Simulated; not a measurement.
Computed with an electronic-structure code, DFT PBE, scalar-relativistic, plane waves, PAW. Settings: cutoff 420 eV, Γ-centred meshes spaced at most about 0.3 Å⁻¹, and about 0.25 Å⁻¹ or finer for metals (2π included), Gaussian smearing. No spin polarisation.

Each guess is relaxed in cell and atoms at zero pressure, on a coarse mesh first where it starts far from rest and then on a converged one. The steps can't lower the symmetry of the start, but it can rise. Energies are static (0 K, no zero-point motion).

Two unrelaxed guesses for Ga2Ge3O:

A.

```cif
data_structure
_symmetry_space_group_name_H-M 'P4/mmm'
_symmetry_Int_Tables_number 123
_cell_length_a 3.7569
_cell_length_b 3.7569
_cell_length_c 8.4299
_cell_angle_alpha 90.000
_cell_angle_beta 90.000
_cell_angle_gamma 90.000
_cell_volume 118.98
loop_
_atom_site_label
_atom_site_type_symbol
_atom_site_symmetry_multiplicity
_atom_site_Wyckoff_symbol
_atom_site_fract_x
_atom_site_fract_y
_atom_site_fract_z
_atom_site_occupancy
Ga1 Ga 2 f 0.50000 0.00000 0.00000 1
Ge1 Ge 2 e 0.50000 0.00000 0.50000 1
Ge2 Ge 1 b 0.00000 0.00000 0.50000 1
O1 O 1 a 0.00000 0.00000 0.00000 1
```

B.

```cif
data_structure
_symmetry_space_group_name_H-M 'P-3m1'
_symmetry_Int_Tables_number 164
_cell_length_a 5.3652
_cell_length_b 5.3652
_cell_length_c 4.4017
_cell_angle_alpha 90.000
_cell_angle_beta 90.000
_cell_angle_gamma 120.000
_cell_volume 109.73
loop_
_atom_site_label
_atom_site_type_symbol
_atom_site_symmetry_multiplicity
_atom_site_Wyckoff_symbol
_atom_site_fract_x
_atom_site_fract_y
_atom_site_fract_z
_atom_site_occupancy
Ga1 Ga 2 d 0.66667 0.33333 0.29300 1
Ge1 Ge 3 e 0.50000 0.00000 0.00000 1
O1 O 1 b 0.00000 0.00000 0.50000 1
```

Question: Which guess leads to the lower structure, and by how much?

Answer: A ends lower, by 0.31 eV/atom. A: P4/mmm at 19.8 Å³/atom → P4/mmm at 20.7 Å³/atom; B: P-3m1 at 18.3 Å³/atom → P6/mmm at 19.3 Å³/atom. The shortest distance is 2.48 Å (Ga–Ge and Ge–O) in the end of A and 2.54 Å (Ge–Ge) in the end of B. The end of A and the end of B both hold Ge–Ge nets. End of A. Conventional cell: a = 5.005 Å, c = 4.964 Å. Ga is surrounded by 2 Ge at 2.48 Å and 2 O at 2.50 Å; around Ge on a site of symmetry mmm lie 2 Ga at 2.48 Å and 2 Ge at 2.50 Å; O is surrounded by 2 Ge at 2.48 Å and 4 Ga at 2.50 Å; 1 more site not described. End of B. Conventional cell: a = 5.072 Å, c = 5.184 Å. Around Ga lie 3 Ga at 2.93 Å, 3 O at 2.93 Å and 6 Ge at 2.98 Å; Ge is surrounded by 4 Ge at 2.54 Å and 4 Ga at 2.98 Å; O has 6 Ga at 2.93 Å (long contacts).

Ends held by symmetry can be saddle points. Neither end is the lowest form computed: that has space group P4mm (No. 99) and lies 0.30 eV/atom below the better end. Even the lowest of the cells shown lies +0.14 eV/atom against the elements. Some candidate types were left out of the draw beforehand, so a known form may be missing.
